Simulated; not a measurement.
**Is this Si₄Ni₃Pt structure stable?**

The cell was found from a structure generator's guess, not taken from experiment.

The calculation used DFT PBE, scalar-relativistic, plane waves, PAW. The final run on the 8-atom cell used 420 eV, a Γ-centred 8×8×8 mesh, 0.10 eV smearing and no spin polarisation.

```yaml
crystal:
  lattice:
    - [4.57589, 0.00000, 0.00000]
    - [0.00000, 4.57589, 0.00000]
    - [0.00000, 0.00000, 4.81888]
  atoms:
    - { symbol: Si, position: [0.00000, 0.50000, 0.84865] }
    - { symbol: Si, position: [0.50000, 0.00000, 0.84865] }
    - { symbol: Si, position: [0.00000, 0.00000, 0.15393] }
    - { symbol: Si, position: [0.50000, 0.50000, 0.16557] }
    - { symbol: Ni, position: [0.00000, 0.50000, 0.33213] }
    - { symbol: Ni, position: [0.50000, 0.00000, 0.33213] }
    - { symbol: Ni, position: [0.00000, 0.00000, 0.65976] }
    - { symbol: Pt, position: [0.50000, 0.50000, 0.65916] }
```

Energies over the elements count from the elements' standard structures at the same level, with no fitted energy shifts.

**Question.** These tests were run: energy against the elements; random kick, then relaxation without symmetry; phonons on a 2×2×2 q mesh. What do they show?

**Answer.**

```csv
test,result
energy against the elements,−0.45 eV/atom
"random kick, then relaxation without symmetry",returns
phonons on a 2×2×2 q mesh,no imaginary mode on the mesh
```

It fails none of these tests. Whether a mixture of other phases lies lower isn't tested here.

Spin–orbit coupling, which can matter for Pt, is left out. Trial moments died out on the coarse mesh, so the last step has no spin; another magnetic start might hold. The kick test ran on a coarse mesh. The run for the phonons used an 8×8×8 k mesh and Fermi–Dirac smearing of 0.15 eV.

Wall times, where recorded: PBE single point (8 atoms), 20 s; PBE cell relaxation (2 runs, 8 atoms), 89 s to 2.2 min each; PBE phonon run, 59 min. They ran on 4 threads of Intel Xeon at 2.5 GHz (Skylake/Cascade Lake). Launch command: `dft run input.yaml --threads 4 --pin off --max-ram 8192MiB --backend cpu --events-out ev --progress --plain --runs-dir out`. Each time covers all that its run computed. The hosts were shared, and the program was a development build.
